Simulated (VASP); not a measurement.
## BaF2 (strained fluorite), PBE single-point calculation: the unnamed code's output and VASP's

```yaml
crystal:
  lattice:
    - [0.20267, 3.14498, 3.14498]
    - [3.14498, 0.20267, 3.14498]
    - [3.14498, 3.14498, 0.20267]
  atoms:
    - { symbol: Ba, position: [0.00000, 0.00000, 0.00000] }
    - { symbol: F, position: [0.24308, 0.24308, 0.24308] }
    - { symbol: F, position: [0.75692, 0.75692, 0.75692] }
```

The unnamed code printed

```
SCF 1 converged in 7 iterations: F = -7572.275618 eV  dr2 = 3.74e-8
  greatest PAW one-centre occupation: 0.955 electrons in one spin orbital (limit 2), on the Ba atom at site 0 (counted from 0), in its partial waves of l = 0
NSCF: frozen V_eff on 7 k-points
SCF converged after 7 iterations
Free energy (F): -7572.275618 eV
Harris-Foulkes:  -7572.275618 eV  (|F-HF|=3.34e-8)
Internal energy: -7572.275618 eV  (E = F + TS)
E sigma→0 (E₀):  -7572.275618 eV
Fermi energy:    7.294020 eV
--- Per-component energies (eV) ---
  E_band       = -87.774517
  E_kinetic    = 585.877135
  E_local      = -1506.481714  (includes V_loc(G=0)·N_el)
  E_nonlocal   = 203.846799
  E_hartree    = 570.474373
  E_xc         = -330.724072
  E_vxc        = -344.068279  (∫ρ·V_xc dr)
  E_paw        = -5626.865879  (= ΣΔE_a)
  E_vpaw       = -167.893587  (= ΣTr[D̂ρ^β])
  E_aug_tail   = 0.004128  (compensation charges beyond the density's cutoff)
  E_ewald      = -1468.406387
  E_smearing   = -0.000000  (= −TS)
  E_closure    = 0.000000  (closes the sum)
  Σ components = -7572.275618   (vs F -7572.275618, Δ=0.00e0)
--- Forces (eV/Å), atoms counted from 1 ---
  atom   1  Ba    -0.00000000    -0.00000000    -0.00000000
  atom   2  F      0.01189450     0.01189450     0.01189450
  atom   3  F     -0.01189450    -0.01189450    -0.01189450
  max |Σ_I F_I| component: 3.47e-18 eV/Å
--- Stress (GPa, compression-positive) ---
        5.299236      -1.788574      -1.788574
       -1.788574       5.299236      -1.788574
       -1.788574      -1.788574       5.299236
  P = ⅓ Tr σ = 5.2992 GPa (52.992 kbar)
--- Band table (eV; the first three rows and the last of 65) ---
  k-point 0: bands = ["-19.1885", "-15.3323", "-15.1647", "-3.9257", "-3.8918", "-3.8918", "1.9701", "2.1056", "2.1056", "3.5523", "3.5523", "3.6059", "10.7882", "13.1191", "13.1191", "15.0446"]
  k-point 1: bands = ["-19.1442", "-15.3482", "-15.2195", "-3.9618", "-3.9441", "-3.9325", "2.0700", "2.1651", "2.2877", "3.4436", "3.5545", "3.5709", "11.1763", "12.9851", "13.1915", "15.0301"]
  k-point 2: bands = ["-19.0312", "-15.3992", "-15.3458", "-4.0736", "-4.0269", "-4.0268", "2.2698", "2.2834", "2.7472", "3.2299", "3.5049", "3.5853", "12.0263", "12.7604", "13.3934", "14.8986"]
  k-point 64: bands = ["-18.9562", "-15.6560", "-15.2585", "-4.0319", "-4.0319", "-3.9238", "2.5656", "2.5656", "2.9707", "3.0644", "3.3884", "3.3884", "12.7615", "13.1708", "13.1708", "13.4042"]
```

The two codes use different PAW datasets and cutoffs. VASP's cell holds 24 valence electrons and the unnamed code's 24. The unnamed code's stress includes a Pulay correction; VASP's doesn't.

Problem. What does VASP give for the same cell and level of theory?

Solution. gap between bands v and c 6.97 eV; least direct gap 7.09 eV; pressure 6.7 GPa; largest force 0.04 eV/Å.

From OUTCAR

```
k-points           NKPTS =     65   k-points in BZ     NKDIM =     65   number of bands    NBANDS=     19

   NELECT =      24.0000    total number of electrons

   dimension x,y,z NGX =    36 NGY =   36 NGZ =   36
   dimension x,y,z NGXF=    72 NGYF=   72 NGZF=   72

  energy-cutoff  :      520.00
  volume of cell :       56.21
      direct lattice vectors                 reciprocal lattice vectors
     0.202673438  3.144979022  3.144979022    -0.175239432  0.164630093  0.164630093
     3.144979022  0.202673438  3.144979022     0.164630093 -0.175239432  0.164630093
     3.144979022  3.144979022  0.202673438     0.164630093  0.164630093 -0.175239432

 k-points in reciprocal lattice and weights: KPOINTS created by Atomic Simulation Env
   0.00000000  0.00000000  0.00000000       0.002
   0.12500000  0.00000000  0.00000000       0.012
   0.25000000  0.00000000  0.00000000       0.012
   0.37500000 -0.00000000  0.00000000       0.012
   0.50000000  0.00000000  0.00000000       0.006
   0.12500000  0.12500000  0.00000000       0.012
   0.25000000  0.12500000  0.00000000       0.023
   0.37500000  0.12500000  0.00000000       0.023
   ...

 E-fermi :  -1.2962

 k-point     1 :       0.0000    0.0000    0.0000
  band No.  band energies     occupation
      1     -24.8306      2.00000
      2     -20.8406      2.00000
      3     -20.6997      2.00000
      4      -9.5696      2.00000
      5      -9.5375      2.00000
      6      -9.5375      2.00000
      7      -3.5612      2.00000
      8      -3.4237      2.00000
      9      -3.4237      2.00000
     10      -1.9290      2.00000
     11      -1.9290      2.00000
     12      -1.8830      2.00000
     13       5.2035      0.00000
     14       7.5088      0.00000
     15       7.5088      0.00000
     16       9.4592      0.00000
     17      10.2370      0.00000
     18      10.2370      0.00000
     19      12.9726      0.00000

 k-point     2 :       0.1250    0.0000    0.0000
  band No.  band energies     occupation
      1     -24.7874      2.00000
      2     -20.8576      2.00000
      3     -20.7527      2.00000
      4      -9.6050      2.00000
      5      -9.5882      2.00000
      6      -9.5775      2.00000
      7      -3.4592      2.00000
      8      -3.3622      2.00000
      9      -3.2380      2.00000
     10      -2.0454      2.00000
     11      -1.9315      2.00000
     12      -1.9208      2.00000
     13       5.5935      0.00000
     14       7.3929      0.00000
     15       7.5967      0.00000
     16       9.4544      0.00000
     17      10.0565      0.00000
     18      10.2599      0.00000
     19      13.2796      0.00000

 k-point     3 :       0.2500    0.0000    0.0000
  band No.  band energies     occupation
      1     -24.6774      2.00000
      2     -20.9117      2.00000
      3     -20.8732      2.00000
      4      -9.7139      2.00000
      5      -9.6703      2.00000
      6      -9.6689      2.00000
      7      -3.2561      2.00000
      8      -3.2408      2.00000
      9      -2.7681      2.00000
     10      -2.2747      2.00000
     11      -1.9936      2.00000
     12      -1.9091      2.00000
     13       6.4551      0.00000
     14       7.1818      0.00000
     15       7.8212      0.00000
     16       9.3776      0.00000
     17       9.7870      0.00000
     18      10.3529      0.00000
     19      12.5588      0.00000

 k-point     4 :       0.3750   -0.0000    0.0000
  band No.  band energies     occupation
      1     -24.5583      2.00000
      2     -21.0461      2.00000
      3     -20.9241      2.00000
      4      -9.8129      2.00000
      5      -9.7583      2.00000
      6      -9.7381      2.00000
      7      -3.1618      2.00000
      8      -3.0766      2.00000
      9      -2.4966      2.00000
     10      -2.2747      2.00000
     11      -2.0174      2.00000
     12      -1.8417      2.00000
     13       6.9835      0.00000
     14       7.2839      0.00000
     15       8.0631      0.00000
     16       8.8967      0.00000
     17       9.7691      0.00000
     18      10.5309      0.00000
     19      12.5348      0.00000

 k-point     5 :       0.5000    0.0000    0.0000
  band No.  band energies     occupation
      1     -24.5058      2.00000
      2     -21.1107      2.00000
      3     -20.9397      2.00000
      4      -9.8498      2.00000
      5      -9.7935      2.00000
      6      -9.7656      2.00000
      7      -3.1417      2.00000
      8      -3.0098      2.00000
      9      -2.5370      2.00000
     10      -2.1830      2.00000
     11      -1.9442      2.00000
     12      -1.8003      2.00000
     13       6.9509      0.00000
     14       7.7862      0.00000
     15       8.1676      0.00000
     16       8.2910      0.00000
     17       9.8141      0.00000
     18      10.6490      0.00000
     19      13.1512      0.00000

 ...

  Total        2.3578783      2.3578783      2.3578783     -0.6814914     -0.6814914     -0.6814914
  in kB       67.2102725     67.2102725     67.2102725    -19.4256111    -19.4256111    -19.4256111
  external PRESSURE =      67.2102725 kB  Pullay stress =       0.0000000 kB

 POSITION                                       TOTAL-FORCE (eV/Angst)
 -----------------------------------------------------------------------------------
      0.00000      0.00000      0.00000        -0.000000     -0.000000      0.000000
      1.57826      1.57826      1.57826        -0.020288     -0.020288     -0.020288
      4.91437      4.91437      4.91437         0.020288      0.020288      0.020288
 -----------------------------------------------------------------------------------
    total drift:                                0.000000      0.000000      0.000000

  FREE ENERGIE OF THE ION-ELECTRON SYSTEM (eV)
  ---------------------------------------------------
  free  energy   TOTEN  =       -16.9474137994 eV

  energy  without entropy=      -16.9474137994  energy(sigma->0) =      -16.94741380
```

Time and hardware: the PBE single point behind this (3 atoms in its input) took 58 s of wall time on one MPI rank of Intel Xeon Platinum 8488C. The command was `mpirun -np 1 vasp_std`. The host was shared with other jobs, which can slow a run.
